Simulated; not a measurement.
Theory: DFT PBE, scalar-relativistic, plane waves, PAW. All cells share a 420 eV cutoff and Γ-centred k meshes spaced at most about 0.3 Å⁻¹ (about 0.25 or finer for metals, 2π included). No spin polarisation.

All energies are static (0 K, no zero-point motion).

Two forms of ZrInTe3 were relaxed alike.

A. Space group P2_1/m (No. 11), monoclinic, a = 5.897 Å, b = 3.938 Å, c = 13.526 Å, β = 101.9°. Around Zr lie 6 Te at 2.96–2.99 Å and 2 Te at 3.17–3.18 Å; around In lie 1 Te at 3.27 Å, 4 In at 3.51–3.58 Å, 2 Te at 3.72 Å and 2 In at 3.94 Å; Te on its first site is surrounded by 2 Te at 2.92–2.98 Å, 2 Zr at 2.99 Å and 1 In at 3.27 Å; around Te on its second site lie 2 Te at 2.92–2.98 Å, 2 Zr at 2.99 Å and 2 In at 3.72 Å; around Te on its third site lie 2 Zr at 2.96 Å and 2 Zr at 3.17–3.18 Å.

B. Space group R-3 (No. 148), trigonal, a = 7.480 Å, c = 21.275 Å. Around Zr lie 6 Te at 2.94–2.96 Å; In has 1 In at 2.83 Å and 3 Te at 2.88 Å; Te has 1 In at 2.88 Å and 2 Zr at 2.94–2.96 Å.

Question: Which form is favoured at zero pressure, and by what margin per atom?

Answer: They are level within the accuracy (6 meV/atom apart, with B the lower in these runs). A has space group P2_1/m (No. 11), 30.7 Å³/atom and no gap on its mesh; B has space group R-3 (No. 148), 34.4 Å³/atom and a gap of 0.41 eV. Counting Te atoms around In and Zr (those within 1.25 times the shortest such distance or 1.15 times the sum of covalent radii, 1.27 where that leaves under three; a plus sign parts nearer from farther groups), A has Zr 8, In 1+2 and B has Zr 6, In 3. A holds Te–Te chains (shortest 2.92 Å); in B the shortest Te–Te distance is 4.02 Å. Both come from invented guesses. The lowest form computed isn't among them: it has space group R3m (No. 160), 34.3 Å³/atom and lies 12 meV/atom below the best shown.

For metals, differences of a few meV/atom aren't resolved. Weakly bound directions are ill-defined at this level, which has no dispersion term (R-3), and this can change margins and order among such cells. These runs have no spin–orbit coupling, which can matter for Te. Kohn–Sham gaps at this level usually fall short of measured ones. The missing spin–orbit coupling can work the other way here. Cells relaxed within their symmetry can be saddle points. Some candidate types were left out of the draw beforehand, so a known form may be missing.
